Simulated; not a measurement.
Space group Pbam (No. 55). a = 5.784 Å, b = 9.813 Å, c = 3.200 Å, α = 90.00°, β = 90.00°, γ = 90.00°
| atom | site | symmetry | x | y | z |
| --- | --- | --- | --- | --- | --- |
| Ca | 4h | ..m | 0.9266 | 0.6766 | 0.5000 |
| Ta | 2a | ..2/m | 0.5000 | 0.5000 | 0.0000 |
| O | 4g | ..m | 0.3747 | 0.3102 | 0.0000 |
| O | 4h | ..m | 0.2656 | 0.5475 | 0.5000 |

Equation of state of this Ca₂TaO₄ structure (not necessarily the ground state), with shape and atoms relaxed at each volume where symmetry leaves them free. It has no gap at any of these volumes. The calculation used DFT PBE, scalar-relativistic, plane waves, PAW.

Cutoff 420 eV; k points 6×4×10 on the computed 14-atom cell (Γ-centred); Gaussian smearing, width 0.10 eV; no spin polarisation.

```csv
V (Å³/atom),E − E(largest V) (meV/atom),P (GPa)
11.414,48.47,20.95
11.804,5.92,14.33
12.193,-21.81,8.74
12.582,-37.06,4.01
12.971,-41.69,0.01
13.360,-37.39,-3.44
13.749,-25.52,-6.32
14.268,0.00,-9.39
```

Problem. Fit a third-order Birch–Murnaghan equation, E = E0 + (9V0B0/16)·[(x − 1)³B0' + (x − 1)²(6 − 4x)] with x = (V0/V)^(2/3), to E(V).

Solution. V0 = 12.97 Å³/atom, B0 = 122 GPa, B0' = 4.6.

Spin-orbit coupling is left out, which matters for the bands of heavy elements.

The cell was found from a proposed guess, not taken from experiment.

Cost: of two of the runs behind this (PBE cell relaxation; inputs of 14 atoms), the shorter took 1.7 min of wall time and the longer 12 min, on one thread of Intel Xeon at 2.7 GHz. Launch command: `dft run input.yaml --threads 1 --pin off --max-ram 2560MiB --backend cpu --events-out ev --progress --plain --runs-dir out`. The hosts were shared, and the program was a development build.
